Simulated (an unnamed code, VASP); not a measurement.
## Cross-check of Si26C27 (V_Si) between VASP and the unnamed code

Wanted: the spread between two codes on one cell, functional and k mesh. Of the first pair: The structure shown is the start of the unnamed-code relaxation below; VASP solves that cell, so the two are compared at the walk's first step.

Method: plane waves, with VASP 6.6.1 beside it; r2SCAN, in the unnamed code.

### 1. The starting structure

The cell holds 53 atoms: 26 Si and 27 C. Its edges and angles: a = 9.242 Å, b = 9.242 Å, c = 9.242 Å, α = 60.0°, β = 60.0°, γ = 60.0°. It derives from SiC (SiC (F-43m)). Nearest the centre at fractional (0.333, 0.667, 0.667): C43 at 1.84 Å, C35 at 1.85 Å, C41 at 1.89 Å, C44 at 1.93 Å, Si25 at 3.03 Å, Si26 at 3.04 Å, Si9 at 3.05 Å, Si23 at 3.06 Å. The cell carries charge −1.

### 2. The unnamed code: relaxation, r2SCAN

The unnamed code runs on its PAW soft_1 files.

The two programs are compared at the cell with which this relaxation starts, whose forces are those of its first step.

input.yaml reads:

```yaml
crystal:
  lattice:
    - [0.0, 6.53488873, 6.53488873]
    - [6.53488873, 0.0, 6.53488873]
    - [6.53488873, 6.53488873, 0.0]
  atoms:
    - { symbol: Si, position: [0.0, 0.0, 0.0] }
    - { symbol: C, position: [0.08333333, 0.08333333, 0.08333333] }
    - { symbol: Si, position: [0.0, 0.0, 0.33333333] }
    - { symbol: C, position: [0.08333333, 0.08333333, 0.41666667] }
    - { symbol: Si, position: [0.0, 0.0, 0.66666667] }
    - { symbol: C, position: [0.08333333, 0.08333333, 0.75] }
    - { symbol: Si, position: [0.0, 0.33333333, 0.0] }
    - { symbol: C, position: [0.08333333, 0.41666667, 0.08333333] }
    - { symbol: Si, position: [0.0, 0.33333333, 0.33333333] }
    - { symbol: C, position: [0.08333333, 0.41666667, 0.41666667] }
    - { symbol: Si, position: [0.0, 0.33333333, 0.66666667] }
    - { symbol: C, position: [0.08333333, 0.41666667, 0.75] }
    - { symbol: Si, position: [0.0, 0.66666667, 0.0] }
    - { symbol: C, position: [0.08333333, 0.75, 0.08333333] }
    - { symbol: Si, position: [0.0, 0.66666667, 0.33333333] }
    - { symbol: C, position: [0.08333333, 0.75, 0.41666667] }
    - { symbol: Si, position: [0.0, 0.66666667, 0.66666667] }
    - { symbol: C, position: [0.08333333, 0.75, 0.75] }
    - { symbol: Si, position: [0.33333333, 0.0, 0.0] }
    - { symbol: C, position: [0.41666667, 0.08333333, 0.08333333] }
    - { symbol: Si, position: [0.33333333, 0.0, 0.33333333] }
    - { symbol: C, position: [0.41666667, 0.08333333, 0.41666667] }
    - { symbol: Si, position: [0.33333333, 0.0, 0.66666667] }
    - { symbol: C, position: [0.41666667, 0.08333333, 0.75] }
    - { symbol: Si, position: [0.33333333, 0.33333333, 0.0] }
    - { symbol: C, position: [0.41666667, 0.41666667, 0.08333333] }
    - { symbol: Si, position: [0.33333333, 0.33333333, 0.33333333] }
    - { symbol: C, position: [0.41666667, 0.41666667, 0.41666667] }
    - { symbol: Si, position: [0.33333333, 0.33333333, 0.66666667] }
    - { symbol: C, position: [0.41666667, 0.41666667, 0.75] }
    - { symbol: Si, position: [0.33333333, 0.66666667, 0.0] }
    - { symbol: C, position: [0.41666667, 0.75, 0.08333333] }
    - { symbol: Si, position: [0.33333333, 0.66666667, 0.33333333] }
    - { symbol: C, position: [0.41666667, 0.75, 0.41666667] }
    - { symbol: C, position: [0.41666667, 0.75, 0.75] }
    - { symbol: Si, position: [0.66666667, 0.0, 0.0] }
    - { symbol: C, position: [0.75, 0.08333333, 0.08333333] }
    - { symbol: Si, position: [0.66666667, 0.0, 0.33333333] }
    - { symbol: C, position: [0.75, 0.08333333, 0.41666667] }
    - { symbol: Si, position: [0.66666667, 0.0, 0.66666667] }
    - { symbol: C, position: [0.75, 0.08333333, 0.75] }
    - { symbol: Si, position: [0.66666667, 0.33333333, 0.0] }
    - { symbol: C, position: [0.75, 0.41666667, 0.08333333] }
    - { symbol: Si, position: [0.66666667, 0.33333333, 0.33333333] }
    - { symbol: C, position: [0.75, 0.41666667, 0.41666667] }
    - { symbol: Si, position: [0.66666667, 0.33333333, 0.66666667] }
    - { symbol: C, position: [0.75, 0.41666667, 0.75] }
    - { symbol: Si, position: [0.66666667, 0.66666667, 0.0] }
    - { symbol: C, position: [0.75, 0.75, 0.08333333] }
    - { symbol: Si, position: [0.66666667, 0.66666667, 0.33333333] }
    - { symbol: C, position: [0.75, 0.75, 0.41666667] }
    - { symbol: Si, position: [0.66666667, 0.66666667, 0.66666667] }
    - { symbol: C, position: [0.75, 0.75, 0.75] }
  host:
    repeats: [3, 3, 3]
    atoms:
      - { symbol: Si, position: [0.0, 0.0, 0.0] }
      - { symbol: C, position: [0.25, 0.25, 0.25] }
total_charge: -1
basis:
  ecutwfc: 500
  xc_grid: 2
hamiltonian:
  xc: r2scan
  pseudopotentials: { kind: paw, paw: { folder: soft_1 } }
kpoints:
  mp_grid: { grid: [2, 2, 2], shift: [0.5, 0.5, 0.5] }
magnetization:
  spin_polarized: true
  initial_magnetization: 1
  spin_locking: { lock_magnetization: hard }
scf:
  occupations: { method: fixed }
  max_iter: 60
output:
  forces: true
  charged_corrections:
    epsilon: 7.06
    static_epsilon: 10.43
    defect_position: [0.333333, 0.666667, 0.666667]
relax:
  f_tol: 0.02
  max_steps: 80
  random_displacement: { amplitude: 0.05, seed: 3432 }
checkpoint:
  write: "../qm1_M1.relax.run"
  compress: false
  write_wavefunctions: true
  write_every: 100000
```

Started as:

```
dft run input.yaml --threads 8 --pin off --max-ram 15073MiB --backend cpu --events-out ev --progress --plain --runs-dir out
```

Numbers of over 12 decimals in the logs are rounded to 6 here.

Output:

```text
Warning: This run holds its total moment fixed (magnetization.spin_locking.lock_magnetization: hard) and mixes its density by anderson or broyden (scf.mixing.algorithm, typed or taken by auto). Slabs with a fixed moment have converged under broyden above another state at the same moment, at the default mixing steps and at smaller ones, and under scf.lower_state_search: standard, light or off a state that such a mixer [...]
Engine: dft, x86_64-unknown-linux-gnu
Pseudopotentials: kind: paw
Pseudopotential: Si, paw, valence charge 4, recommended cutoff 500 eV (meta_gga), soft_1/Si.paw
Pseudopotential: C, paw, valence charge 4, recommended cutoff 500 eV (meta_gga), soft_1/C.paw
Functional definition: r2SCAN
  parameter k0 = 0.174
  parameter k1 = 0.065
  parameter a1 = 4.9479
  exchange = r2scan_x(k0 = k0, k1 = k1, a1 = a1)
  correlation = r2scan_c
Crystal: 53 atoms, lattice volume = 558.142 Å³
Basis set: ecut = 500 eV, 14163 PW (Γ), exchange–correlation on 144×144×144 points (8 copies of the dense FFT grid, shifted against one another)
Bands: 160, of which v1, the nominal top of the filled ones, is band 107 counted from 1 (106 counted from 0)
Symmetry: 1 space group operations
k-points: 4 of 8 (time reversal used)
Non-local potential: Si, projectors of the file, l = 0: 2, l = 1: 2, l = 2: 1
Non-local potential: C, projectors of the file, l = 0: 2, l = 1: 2, l = 2: 1
PAW form: soft (Blöchl's): semilocal exchange-correlation on the pseudo side does not see the compensation charge
PAW frozen core: Si, regenerated for the run's functional (the file was generated under x = pbe(κ = 0.804, μ = 0.219515), c = pbe(β = 0.066725))
PAW frozen core: C, regenerated for the run's functional (the file was generated under x = pbe(κ = 0.804, μ = 0.219515), c = pbe(β = 0.066725))
PAW one-centre angular grid: Si, 302 points (default); XC on 160 Gauss nodes
PAW one-centre angular grid: C, 302 points (default); XC on 219 of its mesh's 2255 points in the sphere
Initial density: superposition of atomic densities (chi_scale 0.1, normalization cell)
Starting moments: Σ|m| = 1 μB on 53 of 53 sites
Initial wavefunctions: pseudopotential atomic-orbital guess
Functional: x = r2scan, c = r2scan; τ floored in thin density (d = 2e-4 eV/Å³)
SCF iter   1: F=—  HF=-23439.532471 eV  |F-HF|=—  |Δ(HF+E_count)|=         —  Δρ=6.99e-2 (↑6.99e-2 ↓6.93e-2)  dr2=1.33e2  dr2_τ=3.53e0  dr2_m=1.08e-1  M=1.000 μB ∫|m|=1.012 μB  β_m=1.20  ethr=3.10e-3  ⟨swp⟩=5.0  Hψ=4456  notcnv=0  defer=404
preconditioner: auto → Resta (q_TF=auto, 2.324 Å⁻¹)  ε∞=3.9  [insulator: Δε(μ)=0.032 eV  Ē_g=13.503 eV  n_scr=112 (ndim 8)  ℏωp=22.9 eV  f_vac=0.000  ε∞_Penn≈3.9]
spin=Collinear: Resta preconditioning applied to the charge; magnetization (m = ρ↑ − ρ↓) channel mixes plain (no charge-response kernel on spin).
SCF iter   2: F=—  HF=-23414.166480 eV  |F-HF|=—  |Δ(HF+E_count)|=    2.54e1  Δρ=4.11e-2 (↑4.09e-2 ↓4.11e-2)  dr2=4.40e1  dr2_τ=1.88e-1  dr2_m=5.97e-2  M=1.000 μB ∫|m|=1.538 μB  β_m=1.20  ethr=3.10e-3  ⟨swp⟩=2.8  Hψ=2233  notcnv=0  defer=409  κ⁻¹=1.0e0(r=1)
SCF iter   3: F=—  HF=-23406.413115 eV  |F-HF|=—  |Δ(HF+E_count)|=    7.75e0  Δρ=1.66e-2 (↑1.66e-2 ↓1.62e-2)  dr2=4.55e0  dr2_τ=5.17e-2  dr2_m=1.79e-2  M=1.000 μB ∫|m|=2.657 μB  β_m=1.20  ethr=3.10e-3  ⟨swp⟩=3.5  Hψ=1878  notcnv=0  defer=410  κ⁻¹=1.1e-1(r=2)
SCF iter   4: F=—  HF=-23406.754667 eV  |F-HF|=—  |Δ(HF+E_count)|=   3.42e-1  Δρ=1.08e-2 (↑1.08e-2 ↓1.08e-2)  dr2=1.55e0  dr2_τ=8.48e-3  dr2_m=1.36e-3  M=1.000 μB ∫|m|=2.853 μB  β_m=1.20  ethr=2.14e-3  ⟨swp⟩=3.5  Hψ=2052  notcnv=0  defer=411  κ⁻¹=5.7e-3(r=3)
SCF iter   5: F=—  HF=-23406.997165 eV  |F-HF|=—  |Δ(HF+E_count)|=   2.42e-1  Δρ=3.21e-3 (↑3.10e-3 ↓3.21e-3)  dr2=1.57e-1  dr2_τ=9.83e-4  dr2_m=1.46e-3  M=1.000 μB ∫|m|=2.804 μB  β_m=1.20  ethr=7.27e-4  ⟨swp⟩=2.8  Hψ=1622  notcnv=0  defer=411  κ⁻¹=1.3e-3(r=4)
SCF iter   6: F=—  HF=-23407.027019 eV  |F-HF|=—  |Δ(HF+E_count)|=   2.99e-2  Δρ=1.23e-3 (↑1.11e-3 ↓1.23e-3)  dr2=2.97e-2  dr2_τ=1.61e-4  dr2_m=2.68e-4  M=1.000 μB ∫|m|=2.809 μB  β_m=1.20  ethr=7.38e-5  ⟨swp⟩=2.8  Hψ=1252  notcnv=0  defer=412  κ⁻¹=3.5e-4(r=5)
SCF iter   7: F=—  HF=-23407.029921 eV  |F-HF|=—  |Δ(HF+E_count)|=   2.90e-3  Δρ=5.06e-4 (↑5.06e-4 ↓4.90e-4)  dr2=3.26e-3  dr2_τ=2.54e-5  dr2_m=3.14e-5  M=1.000 μB ∫|m|=2.814 μB  β_m=1.20  ethr=1.39e-5  ⟨swp⟩=3.0  Hψ=1783  notcnv=0  defer=412  κ⁻¹=2.3e-5(r=6)
[...]
k-point 2 ↑: bands = [... 103 lower, 8.3578, 8.5889, 8.8252, 9.5265, 10.8036, 11.3310, 12.5106, 12.5583, ... 49 higher]
  k-point 3 ↓: bands = [... 103 lower, 8.4557, 8.6139, 9.2276, 10.7294, 11.0273, 11.3372, 12.5301, 12.5651, ... 49 higher]
--- Relaxed structure (5 steps of the walk, 4 accepted, 0 SCFs on fresh bases) ---
  F+E_penalty+E_count = -23409.44519169 eV   max|allowed force component| = 9.111e-3 eV/Å
  atoms:
    - { symbol: Si, position: [0.00065125, -0.00114616, 0.000233988] }
    - { symbol: C, position: [0.083691, 0.082569, 0.083939] }
    - { symbol: Si, position: [0.000627983, -0.00110423, 0.334324] }
    - { symbol: C, position: [0.083688, 0.083019, 0.417142] }
    - { symbol: Si, position: [0.00123779, 7.298737455377639e-5, 0.666432] }
    - { symbol: C, position: [0.083736, 0.082977, 0.750348] }
    - { symbol: Si, position: [0.000621838, 0.332944, 0.00028726] }
    - { symbol: C, position: [0.083690, 0.415765, 0.084390] }
    - { symbol: Si, position: [0.000196178, 0.332613, 0.333983] }
    - { symbol: C, position: [0.083753, 0.415907, 0.417280] }
    - { symbol: Si, position: [0.000176147, 0.332536, 0.667437] }
    - { symbol: C, position: [0.083659, 0.415770, 0.750375] }
    - { symbol: Si, position: [0.00126663, 0.665041, 0.00145131] }
    - { symbol: C, position: [0.083757, 0.748968, 0.084345] }
    - { symbol: Si, position: [0.000183374, 0.666048, 0.333914] }
    - { symbol: C, position: [0.083661, 0.748996, 0.417130] }
    - { symbol: Si, position: [0.00111805, 0.665055, 0.666438] }
    - { symbol: C, position: [0.057260, 0.758014, 0.759405] }
    - { symbol: Si, position: [0.334589, -0.00110022, 0.000282556] }
    - { symbol: C, position: [0.416163, 0.083281, 0.084648] }
    - { symbol: Si, position: [0.333973, -0.00281174, 0.335985] }
    - { symbol: C, position: [0.416812, 0.083078, 0.417170] }
    - { symbol: Si, position: [0.334095, -0.00365591, 0.667161] }
    - { symbol: C, position: [0.416244, 0.083252, 0.750044] }
    - { symbol: Si, position: [0.333989, 0.334566, -0.00142975] }
    - { symbol: C, position: [0.416834, 0.415776, 0.084425] }
    - { symbol: Si, position: [0.334085, 0.332419, 0.333797] }
    - { symbol: C, position: [0.416815, 0.415788, 0.417174] }
    - { symbol: Si, position: [0.333819, 0.334763, 0.667008] }
    - { symbol: C, position: [0.423330, 0.396724, 0.757067] }
    - { symbol: Si, position: [0.334120, 0.665772, -0.00228058] }
    - { symbol: C, position: [0.416256, 0.748649, 0.084624] }
    - { symbol: Si, position: [0.333841, 0.665597, 0.336149] }
    - { symbol: C, position: [0.423329, 0.755716, 0.398071] }
    - { symbol: C, position: [0.423019, 0.755195, 0.756552] }
    - { symbol: Si, position: [0.666234, -0.000763015, 0.000624439] }
    - { symbol: C, position: [0.750348, 0.082569, 0.083951] }
    - { symbol: Si, position: [0.666519, -0.00116228, 0.334386] }
    - { symbol: C, position: [0.750338, 0.082584, 0.417326] }
    - { symbol: Si, position: [0.666274, -0.000852207, 0.668062] }
    - { symbol: C, position: [0.750307, 0.083343, 0.750237] }
    - { symbol: Si, position: [0.666525, 0.332990, 0.000211456] }
    - { symbol: C, position: [0.750336, 0.415934, 0.083983] }
    - { symbol: Si, position: [0.666517, 0.333017, 0.334397] }
    - { symbol: C, position: [0.750758, 0.415870, 0.417242] }
    - { symbol: Si, position: [0.664409, 0.335477, 0.667225] }
    - { symbol: C, position: [0.750774, 0.415919, 0.750421] }
    - { symbol: Si, position: [0.666294, 0.666668, 0.000523723] }
    - { symbol: C, position: [0.750294, 0.748884, 0.084715] }
    - { symbol: Si, position: [0.664418, 0.665855, 0.336848] }
    - { symbol: C, position: [0.750750, 0.749048, 0.417292] }
    - { symbol: Si, position: [0.663837, 0.666099, 0.667496] }
    - { symbol: C, position: [0.750462, 0.748847, 0.750236] }
```

Run time: 60 s. Hardware: 8 threads of Intel Xeon 6975P-C (Granite Rapids), shared host; peak memory 4.9 GiB.

### 3. VASP: single point, r2SCAN, start cell, pair 1

The same cell, functional and mesh now go to VASP, with its own data sets.

Lines of VASP's logs that name or quote its potential files are left out.

INCAR reads:

```
SYSTEM = Si26C27
PREC = Accurate
ENCUT = 580
EDIFF = 1E-06
NELM = 200
ISMEAR = 0
SIGMA = 0.01
LREAL = Auto
ALGO = Normal
METAGGA = R2SCAN
LASPH = .TRUE.
NELECT = 213
NBANDS = 144
ISPIN = 2
MAGMOM = -0 -0 0 -0 -0 -0 0 -0 0 -0 0 0 0 -0 0 0 0 -0 -0 -0 -0 -0 -0 -0 -0 -0 -0 -0 -0 -0 0 -0 -0 -0 -0.37 0.05 0 0.05 0 0 0.3 0.05 0.3 0.26 0 0 -0.01 0 0 0 -0.01 0 -0.02
LORBIT = 11
LWAVE = .FALSE.
LCHARG = .FALSE.
ISIF = 2
ISYM = 0
NUPDOWN = 1
GGA_COMPAT = .FALSE.
LMIXTAU = .TRUE.
KPAR = 4
```

POSCAR reads:

```
Si26C27
1.0
    0.0000000000      6.5348887282      6.5348887282
    6.5348887282      0.0000000000      6.5348887282
    6.5348887282      6.5348887282      0.0000000000
Si C
26 27
Direct
    0.9976256673      0.0016188493      0.0053775973
    0.9999097154      0.9968669704      0.3396099142
    0.9974152582      0.0051486722      0.6620631475
    0.0051082737      0.3277820157      0.9993462781
    0.9962223534      0.3387027067      0.3351996631
    0.9946770325      0.3323331261      0.6676817589
    0.0027277435      0.6606059689      0.9995670163
    0.0022804520      0.6690133041      0.3353285100
    0.0033048000      0.6623327007      0.6709434058
    0.3368467455      0.9952938755      0.0040124631
    0.3343067634      0.9993682371      0.3278175940
    0.3329696328      0.0041603616      0.6606517233
    0.3392636190      0.3285829475      0.9991758085
    0.3317390074      0.3280302985      0.3382121092
    0.3348952203      0.3267784791      0.6685844521
    0.3305337076      0.6730517049      0.9995314381
    0.3288312302      0.6671728749      0.3314562176
    0.6689015195      0.9946188831      0.0047068896
    0.6691863751      0.9935135085      0.3342558062
    0.6667698076      0.0059678904      0.6651289227
    0.6628233747      0.3295344557      0.0035584386
    0.6638978383      0.3397383785      0.3302424249
    0.6670931490      0.3380814260      0.6607306841
    0.6645233271      0.6615332226      0.0043861497
    0.6627397466      0.6645572221      0.3395492398
    0.6611249525      0.6651357323      0.6697148463
    0.0871092873      0.0779890096      0.0814256405
    0.0874297213      0.0830451018      0.4189115705
    0.0846059547      0.0881729627      0.7442217767
    0.0840379267      0.4224820980      0.0788545179
    0.0809831693      0.4157627028      0.4134509572
    0.0883963024      0.4121139796      0.7472901534
    0.0818964212      0.7460272397      0.0896480452
    0.0840614925      0.7556859352      0.4118609531
    0.0885829926      0.7520195376      0.7468573993
    0.4154315571      0.0895011414      0.0827120434
    0.4133140000      0.0889586685      0.4129736729
    0.4207067043      0.0784903189      0.7534381540
    0.4144223586      0.4119623320      0.0887092381
    0.4182846279      0.4114239143      0.4151724096
    0.4141039905      0.4161375370      0.7563890841
    0.4225936531      0.7489768692      0.0831554327
    0.4171697658      0.7459106349      0.4226511139
    0.4197302531      0.7483398269      0.7540635663
    0.7450082476      0.0808910483      0.0871664421
    0.7452819325      0.0853677122      0.4142308481
    0.7548861511      0.0859235747      0.7461914354
    0.7484145796      0.4116686774      0.0887903412
    0.7565702655      0.4150994168      0.4137166848
    0.7478828949      0.4198156410      0.7541536979
    0.7522186994      0.7483210049      0.0880961442
    0.7464484405      0.7459099462      0.4205180248
    0.7443898745      0.7518616161      0.7489953086
```

KPOINTS reads:

```
Points of the shifted mesh
8
Reciprocal
 0.2500000000  0.2500000000  0.2500000000 1
 0.2500000000  0.2500000000  0.7500000000 1
 0.2500000000  0.7500000000  0.2500000000 1
 0.2500000000  0.7500000000  0.7500000000 1
 0.7500000000  0.2500000000  0.2500000000 1
 0.7500000000  0.2500000000  0.7500000000 1
 0.7500000000  0.7500000000  0.2500000000 1
 0.7500000000  0.7500000000  0.7500000000 1
```

Potentials, in the order of the species: Si and C (PBE family, release 64).

Started as:

```
mpirun -np 8 vasp_std
```

Output:

```text
[banner, memory and clock lines left out]
running    8 mpi-ranks, on    1 nodes
[...]
|                                                                             |
|           W    W    AA    RRRRR   N    N  II  N    N   GGGG   !!!           |
|           W    W   A  A   R    R  NN   N  II  NN   N  G    G  !!!           |
|           W    W  A    A  R    R  N N  N  II  N N  N  G       !!!           |
|           W WW W  AAAAAA  RRRRR   N  N N  II  N  N N  G  GGG   !            |
|           WW  WW  A    A  R   R   N   NN  II  N   NN  G    G                |
|           W    W  A    A  R    R  N    N  II  N    N   GGGG   !!!           |
|                                                                             |
|     For optimal performance we recommend to set                             |
|       NCORE = 2 up to number-of-cores-per-socket                            |
|     NCORE specifies how many cores store one orbital (NPAR=cpu/NCORE).      |
|     This setting can greatly improve the performance of VASP for DFT.       |
[...]
DAV:   5    -0.573275754445E+03   -0.51346E-01   -0.51268E-01  5592   0.171E+00BRMIX: very serious problems
 the old and the new charge density differ
 old charge density:   212.00000 new  213.00000
BRMIX: very serious problems
 the old and the new charge density differ
 old charge density:   212.00000 new  213.00000
BRMIX: very serious problems
 the old and the new charge density differ
 old charge density:   212.00000 new  213.00000
BRMIX: very serious problems
 the old and the new charge density differ
 old charge density:   212.00000 new  213.00000
    0.469E+01
DAV:   6    -0.514111720396E+03    0.59164E+02   -0.14514E+02  5224   0.237E+01    0.266E+01
DAV:   7    -0.487647289790E+03    0.26464E+02   -0.11499E+01  5368   0.855E+00    0.110E+01
DAV:   8    -0.491649007582E+03   -0.40017E+01   -0.13410E+01  5312   0.911E+00    0.594E+00
DAV:   9    -0.493455927148E+03   -0.18069E+01   -0.30069E+00  5200   0.521E+00    0.193E+00
[...]
DAV:  19    -0.494687418095E+03   -0.33734E-05   -0.44774E-06  4536   0.585E-03    0.567E-03
DAV:  20    -0.494687419362E+03   -0.12673E-05   -0.19899E-06  3360   0.441E-03    0.276E-03
DAV:  21    -0.494687419700E+03   -0.33765E-06   -0.11300E-06  2896   0.314E-03
   1 F= -.49468742E+03 E0= -.49468742E+03  d E =-.479851E-12  mag=     1.0000
```

From OUTCAR (step 3):

```text
  FREE ENERGIE OF THE ION-ELECTRON SYSTEM (eV)
  ---------------------------------------------------
  free  energy   TOTEN  =      -494.6874197000 eV

  energy  without entropy=     -494.6874197000  energy(sigma->0) =     -494.68741970

 magnetization (x)
# of ion       s       p       d       tot
------------------------------------------
    1       -0.000  -0.000   0.000  -0.000
    2        0.000  -0.000   0.000   0.000
    3        0.003   0.006   0.000   0.009
    4       -0.000  -0.000   0.000  -0.000
    5       -0.000  -0.000   0.000  -0.000
    6       -0.000  -0.000   0.000  -0.001
    7        0.003   0.007   0.000   0.010
    8       -0.000  -0.000   0.000  -0.000
    9        0.004   0.008   0.000   0.012
   10       -0.000  -0.001   0.000  -0.001
   11       -0.001   0.001   0.000   0.000
   12       -0.002  -0.003   0.000  -0.005
   13       -0.001  -0.000   0.000  -0.001
[...]
--------------------------------------------------
tot          0.068   0.484   0.000   0.552
```

The run ends at a pressure of 2.88 GPa, with forces up to 2.7 eV/Å.

[end of part 1 of 2]

[Lines on the potential files, build, host, timing and source positions are cut from VASP's logs without a mark.]

[Logs are printed without paths, hosts, clocks, repeated set-up lines and the standing remarks that a program may print on its own settings, such as how far it seeks lower states.]

[Hosts, paths, dates, database ids (printed as entryN), source tags and the programs' standing remarks are cut or masked in the printed files.]

[VASP runs that did not converge can be left out without a line of their own.]
